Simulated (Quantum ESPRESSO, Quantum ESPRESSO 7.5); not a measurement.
**C(111), F on both faces, 5 bilayers against a metal electrode, stepped through the charge of the slab**

Wanted: a table for C(111), F on both faces, 5 bilayers against a metal electrode against the charge of the slab, and what can be fitted to it.

Main program and level: Quantum ESPRESSO 7.5; plane-wave DFT, PBE, GBRV ultrasoft pseudopotentials.

## Step 1: Set-up

Symmetry: Fd-3m, No. 227, cubic system. Conventional cell: a = 3.570 Å, b = 3.570 Å, c = 3.570 Å, α = 90.00°, β = 90.00°, γ = 90.00°. Nearest to C lie 4 C at 1.55 Å.

Set-up: The slab is relaxed neutral, then held. ESM with bc3: vacuum below and a metal electrode about 6 Å above the top atoms. Fermi-Dirac smearing of 0.004 Ry and a dense mesh. Charges are set per cell from the starting area. The slabs take the lattice constants of the bulk relaxed by the same program.

Members 2, 3, 4.5, 6, 7 and 8 took the same steps and show in the table alone.

## Step 2: Relaxing cell and ions of the reference

The bulk crystal is relaxed in cell and atoms; the members are built on its lattice constants.

ref.vc.in reads:

```
&control
  prefix = 'ref.vc'
  outdir = './out'
  pseudo_dir = './pseudo'
  nstep = 40
  forc_conv_thr = 0.0003
  calculation = 'vc-relax'
/
&system
  ibrav = 0
  nat = 6
  ntyp = 1
  ecutwfc = 50
  ecutrho = 250
  occupations = 'smearing'
  smearing = 'fd'
  degauss = 0.002
/
&electrons
  conv_thr = 1e-09
  mixing_beta = 0.4
  electron_maxstep = 120
/
&ions
/
&cell
  press_conv_thr = 0.3
/
ATOMIC_SPECIES
  C   12.0110  c_pbe_v1.2.uspp.F.UPF
CELL_PARAMETERS angstrom
  2.52437120883597 0.00000000000000 0.00000000000000
  -1.26218560441799 2.18616959543399 0.00000000000000
  0.00000000000000 0.00000000000000 6.18342138302089
ATOMIC_POSITIONS crystal
  C   0.000000000000 0.000000000000 0.000000000000
  C   0.333333333333 0.666666666667 0.083333333333
  C   0.333333333333 0.666666666667 0.333333333333
  C   0.666666666667 0.333333333333 0.416666666667
  C   0.666666666667 0.333333333333 0.666666666667
  C   0.000000000000 0.000000000000 0.750000000000
K_POINTS automatic
  10 10 4 0 0 0
```

Command:

```sh
$ OMP_NUM_THREADS=1 mpirun -n 4 pw.x -nk 4 -in ref.vc.in > ref.vc.out
```

Output:

```text
Program PWSCF v.7.5 starts
[citation notice left out]

     Parallel version (MPI & OpenMP), running on       4 processor cores
     Number of MPI processes:                 4
     Threads/MPI process:                     1

     MPI processes distributed on     1 nodes
[...]
Current dimensions of program PWSCF are:
     Max number of different atomic species (ntypx) = 10
     Max number of k-points (npk) =  40000
     Max angular momentum in pseudopotentials (lmaxx) =  4
     Found identity + (  0.3333 -0.3333  0.3333) symmetry
     This is a supercell, fractional translations are disabled
     Message from routine setup:
     using ibrav=0 with symmetry is DISCOURAGED, use correct ibrav instead

     K-points division:     npool     =       4
     Subspace diagonalization in iterative solution of the eigenvalue problem:
     a serial algorithm will be used

     G-vector sticks info
     --------------------
     sticks:   dense  smooth     PW     G-vecs:    dense   smooth      PW
     Sum         385     313     97                15263    11045    1889

     Using Slab Decomposition

     bravais-lattice index     =            0
     lattice parameter (alat)  =       4.7704  a.u.
     unit-cell volume          =     230.2833 (a.u.)^3
     number of atoms/cell      =            6
     number of atomic types    =            1
     number of electrons       =        24.00
     number of Kohn-Sham states=           16
     kinetic-energy cutoff     =      50.0000  Ry
     charge density cutoff     =     250.0000  Ry
     scf convergence threshold =      1.0E-09
     mixing beta               =       0.4000
     number of iterations used =            8  plain     mixing
     energy convergence thresh.=      1.0E-04
     force convergence thresh. =      3.0E-04
     press convergence thresh. =      3.0E-01
     Exchange-correlation= SLA  PW   PBE  PBE
                           (   1   4   3   4   0   0   0)
     nstep                     =           40

     celldm(1)=   4.770370  celldm(2)=   0.000000  celldm(3)=   0.000000
     celldm(4)=   0.000000  celldm(5)=   0.000000  celldm(6)=   0.000000

     crystal axes: (cart. coord. in units of alat)
               a(1) = (   1.000000   0.000000   0.000000 )
               a(2) = (  -0.500000   0.866025   0.000000 )
               a(3) = (   0.000000   0.000000   2.449490 )

     reciprocal axes: (cart. coord. in units 2 pi/alat)
               b(1) = (  1.000000  0.577350 -0.000000 )
               b(2) = (  0.000000  1.154701  0.000000 )
               b(3) = (  0.000000 -0.000000  0.408248 )

     PseudoPot. # 1 for C  read from file:
     ./pseudo/c_pbe_v1.2.uspp.F.UPF
     Pseudo is Ultrasoft + core correction, Zval =  4.0
     Generated by new atomic code, or converted to UPF format
     Using radial grid of  721 points,  4 beta functions with:
                l(1) =   0
                l(2) =   0
                l(3) =   1
                l(4) =   1
     Q(r) pseudized with  8 coefficients,  rinner =    1.100   1.100   1.100

     atomic species   valence    mass     pseudopotential
     C                 4.00    12.01100     C ( 1.00)

      6 Sym. Ops. (no inversion) found

   Cartesian axes

     site n.     atom                  positions (alat units)
         1        C      tau(   1) = (   0.0000000   0.0000000   0.0000000  )
         2        C      tau(   2) = (  -0.0000000   0.5773503   0.2041241  )
         3        C      tau(   3) = (  -0.0000000   0.5773503   0.8164966  )
         4        C      tau(   4) = (   0.5000000   0.2886751   1.0206207  )
         5        C      tau(   5) = (   0.5000000   0.2886751   1.6329932  )
         6        C      tau(   6) = (   0.0000000   0.0000000   1.8371173  )

     number of k points=    50  Fermi-Dirac smearing, width (Ry)=  0.0020
                       cart. coord. in units 2pi/alat
        k(    1) = (   0.0000000   0.0000000   0.0000000), wk =   0.0050000
        k(    2) = (   0.0000000   0.0000000   0.1020621), wk =   0.0100000
        k(    3) = (   0.0000000   0.0000000  -0.2041241), wk =   0.0050000
        k(    4) = (   0.0000000   0.1154701   0.0000000), wk =   0.0300000
        k(    5) = (   0.0000000   0.1154701   0.1020621), wk =   0.0300000
        k(    6) = (   0.0000000   0.1154701  -0.2041241), wk =   0.0300000
        k(    7) = (   0.0000000   0.2309401   0.0000000), wk =   0.0300000
        k(    8) = (   0.0000000   0.2309401   0.1020621), wk =   0.0300000
        k(    9) = (   0.0000000   0.2309401  -0.2041241), wk =   0.0300000
        k(   10) = (   0.0000000   0.3464102   0.0000000), wk =   0.0300000
[...]
k(   50) = (  -0.2000000  -0.4618802   0.1020621), wk =   0.0600000

     Dense  grid:    15263 G-vectors     FFT dimensions: (  25,  25,  60)

     Smooth grid:    11045 G-vectors     FFT dimensions: (  24,  24,  54)

     Estimated max dynamical RAM per process >      18.88 MB

     Estimated total dynamical RAM >      64.33 MB

     Initial potential from superposition of free atoms

     starting charge      23.9998, renormalised to      24.0000
     Starting wfcs are   24 randomized atomic wfcs

     total cpu time spent up to now is        0.4 secs

     per-process dynamical memory:    19.3 Mb

     Self-consistent Calculation

     iteration #  1     ecut=    50.00 Ry     beta= 0.40
     Davidson diagonalization with overlap
     ethr =  1.00E-02,  avg # of iterations =  2.5

     total cpu time spent up to now is        0.8 secs

     total energy              =     -68.90708083 Ry
     estimated scf accuracy    <       0.34012841 Ry

     iteration #  2     ecut=    50.00 Ry     beta= 0.40
[...]
total energy              =     -68.87711114 Ry
     estimated scf accuracy    <       0.09003187 Ry

     iteration #  3     ecut=    50.00 Ry     beta= 0.40
[...]
total energy              =     -68.88504770 Ry
     estimated scf accuracy    <       0.00078791 Ry

     iteration #  4     ecut=    50.00 Ry     beta= 0.40
[...]
total energy              =     -68.88537164 Ry
     estimated scf accuracy    <       0.00008244 Ry

     iteration #  5     ecut=    50.00 Ry     beta= 0.40
[...]
total energy              =     -68.88538740 Ry
     estimated scf accuracy    <       0.00000213 Ry

     iteration #  6     ecut=    50.00 Ry     beta= 0.40
[...]
Sum         385     313     97                15335    11045    1937

     Using Slab Decomposition

     bravais-lattice index     =            0
     lattice parameter (alat)  =       4.7704  a.u.
     unit-cell volume          =     230.5809 (a.u.)^3
     number of atoms/cell      =            6
     number of atomic types    =            1
     number of electrons       =        24.00
     number of Kohn-Sham states=           16
     kinetic-energy cutoff     =      50.0000  Ry
     charge density cutoff     =     250.0000  Ry
     scf convergence threshold =      1.0E-09
     mixing beta               =       0.4000
     number of iterations used =            8  plain     mixing
     press convergence thresh. =      3.0E-01
     Exchange-correlation= SLA  PW   PBE  PBE
                           (   1   4   3   4   0   0   0)

     celldm(1)=   4.770370  celldm(2)=   0.000000  celldm(3)=   0.000000
     celldm(4)=   0.000000  celldm(5)=   0.000000  celldm(6)=   0.000000

     crystal axes: (cart. coord. in units of alat)
               a(1) = (   1.000433   0.000000   0.000000 )
               a(2) = (  -0.500216   0.866400   0.000000 )
               a(3) = (   0.000000   0.000000   2.450533 )

     reciprocal axes: (cart. coord. in units 2 pi/alat)
               b(1) = (  0.999567  0.577100 -0.000000 )
               b(2) = ( -0.000000  1.154201  0.000000 )
               b(3) = (  0.000000 -0.000000  0.408074 )

     PseudoPot. # 1 for C  read from file:
     ./pseudo/c_pbe_v1.2.uspp.F.UPF
     Pseudo is Ultrasoft + core correction, Zval =  4.0
     Generated by new atomic code, or converted to UPF format
     Using radial grid of  721 points,  4 beta functions with:
                l(1) =   0
                l(2) =   0
                l(3) =   1
                l(4) =   1
     Q(r) pseudized with  8 coefficients,  rinner =    1.100   1.100   1.100

     atomic species   valence    mass     pseudopotential
     C                 4.00    12.01100     C ( 1.00)

      6 Sym. Ops. (no inversion) found

   Cartesian axes

     site n.     atom                  positions (alat units)
         1        C      tau(   1) = (  -0.0000000  -0.0000000   0.0000001  )
         2        C      tau(   2) = (  -0.0000000   0.5776002   0.2042111  )
         3        C      tau(   3) = (  -0.0000000   0.5776002   0.8168446  )
         4        C      tau(   4) = (   0.5002164   0.2888001   1.0210555  )
         5        C      tau(   5) = (   0.5002164   0.2888001   1.6336886  )
         6        C      tau(   6) = (  -0.0000000  -0.0000000   1.8378996  )

     number of k points=    50  Fermi-Dirac smearing, width (Ry)=  0.0020
                       cart. coord. in units 2pi/alat
        k(    1) = (   0.0000000   0.0000000   0.0000000), wk =   0.0050000
        k(    2) = (   0.0000000   0.0000000   0.1020186), wk =   0.0100000
        k(    3) = (   0.0000000   0.0000000  -0.2040372), wk =   0.0050000
        k(    4) = (  -0.0000000   0.1154201   0.0000000), wk =   0.0300000
        k(    5) = (  -0.0000000   0.1154201   0.1020186), wk =   0.0300000
        k(    6) = (  -0.0000000   0.1154201  -0.2040372), wk =   0.0300000
        k(    7) = (  -0.0000000   0.2308402   0.0000000), wk =   0.0300000
        k(    8) = (  -0.0000000   0.2308402   0.1020186), wk =   0.0300000
        k(    9) = (  -0.0000000   0.2308402  -0.2040372), wk =   0.0300000
        k(   10) = (  -0.0000000   0.3462603   0.0000000), wk =   0.0300000
[...]
k(   50) = (  -0.1999135  -0.4616804   0.1020186), wk =   0.0600000

     Dense  grid:    15335 G-vectors     FFT dimensions: (  25,  25,  60)

     Smooth grid:    11045 G-vectors     FFT dimensions: (  24,  24,  54)

     Estimated max dynamical RAM per process >      19.05 MB

     Estimated total dynamical RAM >      64.96 MB

     Initial potential from superposition of free atoms

     starting charge      23.9998, renormalised to      24.0000
     Starting wfcs are   24 randomized atomic wfcs

     total cpu time spent up to now is        8.7 secs

     per-process dynamical memory:    19.3 Mb

     Self-consistent Calculation

     iteration #  1     ecut=    50.00 Ry     beta= 0.40
     Davidson diagonalization with overlap
     c_bands:  1 eigenvalues not converged
     c_bands:  1 eigenvalues not converged
     ethr =  1.00E-06,  avg # of iterations = 16.1

     total cpu time spent up to now is        9.9 secs

     total energy              =     -68.90423228 Ry
     estimated scf accuracy    <       0.34924437 Ry

[...]
iteration #  7     ecut=    50.00 Ry     beta= 0.40
[...]
End of self-consistent calculation

          k = 0.0000 0.0000 0.0000 (  1395 PWs)   bands (ev):

    -8.1258  -5.1214  -5.1214   3.9402   3.9402  10.9619  10.9619  10.9619
    10.9619  13.2725  13.2725  13.2725  18.8538  18.8538  18.8540  21.5337

          k = 0.0000 0.0000 0.1020 (  1412 PWs)   bands (ev):

    -7.9342  -6.4171  -3.5502   1.4441   6.7084  10.6038  10.6038  11.5337
    11.5337  12.0524  12.9515  12.9515  19.2745  19.2745  19.5648  21.0446

          k = 0.0000 0.0000-0.2040 (  1406 PWs)   bands (ev):

    -7.3619  -7.3619  -2.3752  -0.0454   9.5326   9.5326  10.4826  10.4826
    12.2538  12.2538  12.2538  12.2538  20.1896  20.1896  20.1896  20.1896

          k =-0.0000 0.1154 0.0000 (  1379 PWs)   bands (ev):

    -7.8806  -4.8858  -4.8848   4.1069   4.1176   9.3892  10.0511  10.4814
    11.1351  11.8860  12.6313  12.9803  19.0536  19.6583  19.7817  20.5718

          k =-0.0000 0.1154 0.1020 (  1388 PWs)   bands (ev):

    -7.6895  -6.1761  -3.3230   1.6527   6.8135   9.2774  10.4462  10.5095
    11.0862  11.2308  12.0268  12.9359  19.3607  19.8755  19.9777  20.2922

          k =-0.0000 0.1154-0.2040 (  1388 PWs)   bands (ev):

    -7.1186  -7.1184  -2.1585   0.1788   9.4421   9.4924   9.5224  10.0942
    10.4887  11.0891  11.9406  12.5961  19.0055  19.8847  21.0668  21.2683

[...]
the Fermi energy is    16.8245 ev

!    total energy              =     -68.88539481 Ry
     estimated scf accuracy    <          4.2E-10 Ry
     smearing contrib. (-TS)   =      -0.00000000 Ry
     internal energy E=F+TS    =     -68.88539481 Ry

     The total energy is F=E-TS. E is the sum of the following terms:
     one-electron contribution =      24.01929947 Ry
     hartree contribution      =       5.81191817 Ry
     xc contribution           =     -22.09560010 Ry
     ewald contribution        =     -76.62101235 Ry

     convergence has been achieved in   7 iterations

     Forces acting on atoms (cartesian axes, Ry/au):

     atom    1 type  1   force =     0.00000000   -0.00000000    0.00000145
     atom    2 type  1   force =     0.00000000    0.00000000    0.00000009
     atom    3 type  1   force =     0.00000000   -0.00000000    0.00000006
     atom    4 type  1   force =     0.00000000   -0.00000000   -0.00000190
     atom    5 type  1   force =    -0.00000000    0.00000000    0.00000051
     atom    6 type  1   force =     0.00000000   -0.00000000   -0.00000021

     Total force =     0.000002     Total SCF correction =     0.000017
     SCF correction compared to forces is large: reduce conv_thr to get better values

     Computing stress (Cartesian axis) and pressure

          total   stress  (Ry/bohr**3)                   (kbar)     P=        0.00
   0.00000007   0.00000000   0.00000000            0.01        0.00        0.00
   0.00000000   0.00000007   0.00000000            0.00        0.01        0.00
  -0.00000000  -0.00000000  -0.00000013           -0.00       -0.00       -0.02

[...]
=------------------------------------------------------------------------------=
   JOB DONE.
=------------------------------------------------------------------------------=
```

Elapsed: 13 s, on 4 MPI ranks of Arm Neoverse V2, shared host; peak memory 0.22 GiB; 52 s of CPU time.

Little changed from the start: no atom moved by 0.005 Å and no cell edge by 0.1 %.

 The last row is no step: it is a fresh SCF in the final cell with a new plane-wave basis, -0 meV from the row before.

Read from the output:

```
free energy  : -937.2335 eV
Fermi energy : 16.82 eV
```

(Part 1 of 4 ends here.)

[Logs are printed without paths, hosts, clocks, repeated set-up lines and the standing remarks that a program may print on its own settings, such as how far it seeks lower states.]

[Hosts, paths, dates, database ids (printed as entryN), source tags and the programs' standing remarks are cut or masked in the printed files.]

[Maps of the electrostatic potential energy from the unnamed code leave out the sawtooth potential of an applied field or a dipole correction, so their vacuum need not be flat; planar profiles and work functions include it.]
